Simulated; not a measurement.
## N: forces and stress of a distorted cell

This is N placed on the sites of a simple cubic array of dimers (box 2.5 bond lengths wide) (one element), then sheared and rattled.

PBE on all-electron LAPW: scalar-relativistic, point nucleus. Sampling: 3×3×3 Γ-centred mesh with 0.15 eV Fermi–Dirac smearing (a coarse mesh, not converged over the zone). In metals such a mesh can move stress, forces and moments by their own size. The run is spin-unpolarised. Loosely bonded atoms or small units may carry spin, which this run forbids. Atoms are numbered as listed.

```xyz
2
Lattice="3.1306 -0.0320 0.0821 -0.0320 2.8523 0.0274 0.0821 0.0274 2.9275" Properties=species:S:1:pos:R:3 pbc="T T T"
N     1.3437    2.5932    2.2850
N     2.0933    3.2368    2.9863
```

Forces in eV/Å:
```
N1    6.648  5.990  6.517
N2   -6.648 -5.990 -6.517
```

Stress (GPa; xx, yy, zz, yz, xz, xy; compression positive): -20.04, -4.40, -9.72, -27.97, -30.78, -29.34.

The pressure is -11.39 GPa and the largest force is 11.070 eV/Å.
